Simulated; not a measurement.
All numbers below come from an electronic-structure code, DFT PBE, scalar-relativistic, plane waves, PAW. All cells share a 420 eV cutoff and Γ-centred k meshes spaced at most about 0.3 Å⁻¹ (about 0.25 or finer for metals, 2π included). Spin is collinear.

Each guess is relaxed in cell and atoms at zero pressure, on a coarse mesh first where it starts far from rest and then on a converged one. The steps can't lower the symmetry of the start, but it can rise. Energies are static (0 K, no zero-point motion).

Two unrelaxed guesses for Mn5Cu:

A. (collinear spin from parallel moments)

```xyz
6
Lattice="2.6319 0.0000 0.0000 0.0000 2.6319 0.0000 0.0000 0.0000 11.1663" Properties=species:S:1:pos:R:3 pbc="T T T"
Mn    0.0000    0.0000    7.4443
Mn    0.0000    0.0000    3.7221
Mn    1.3160    1.3160    1.8611
Mn    0.0000    0.0000    0.0000
Mn    1.3160    1.3160    9.3052
Cu    1.3160    1.3160    5.5832
```

B. (collinear spin from parallel moments)

```xyz
6
Lattice="5.9229 0.0000 0.0000 -2.9614 5.1293 0.0000 0.0000 0.0000 2.5460" Properties=species:S:1:pos:R:3 pbc="T T T"
Mn    0.9871    1.7098    0.0000
Mn   -1.9743    3.4196    0.0000
Mn    3.9486    0.0000    0.0000
Mn    2.9615    1.7098    1.2730
Mn    0.0000    3.4196    1.2730
Cu    0.0000    0.0000    1.2730
```

Question: Where do they end, and which end is lower?

Answer: A ends lower, by 0.48 eV/atom. A: P4/mmm at 12.9 Å³/atom → P4/mmm at 11.8 Å³/atom; B: P-62m at 12.9 Å³/atom → P-62m at 14.0 Å³/atom. Counting all near atoms (those within 1.25 times the shortest distance at each site; a plus sign parts nearer from farther groups), the end of A has Mn 12, Cu 12 and the end of B has Mn 6+2, Cu 6+2. End of A. Conventional cell: a = 2.590 Å, c = 10.595 Å. Mn on a site of symmetry 4mm has 8 Mn at 2.52–2.59 Å and 4 Cu at 2.62 Å; Mn on a site of symmetry 4/mmm is surrounded by 12 Mn at 2.50–2.59 Å; Cu has 4 Cu at 2.59 Å and 8 Mn at 2.62 Å; 1 more site not described. End of B. Conventional cell: a = 5.967 Å, c = 2.721 Å. Mn on a site of symmetry m2m has 4 Mn at 2.38 Å, 2 Cu at 2.47 Å and 2 Mn at 2.72 Å; Mn on a site of symmetry -6 is surrounded by 6 Mn at 2.38 Å and 2 Mn at 2.72 Å; around Cu lie 6 Mn at 2.47 Å and 2 Cu at 2.72 Å.

Ends held by symmetry can be saddle points. Even the lowest of the cells shown lies +0.13 eV/atom against the elements. Another magnetic order may lie lower. Some structure types and database cells were kept out of the candidates from the start, so a known form may be missing.
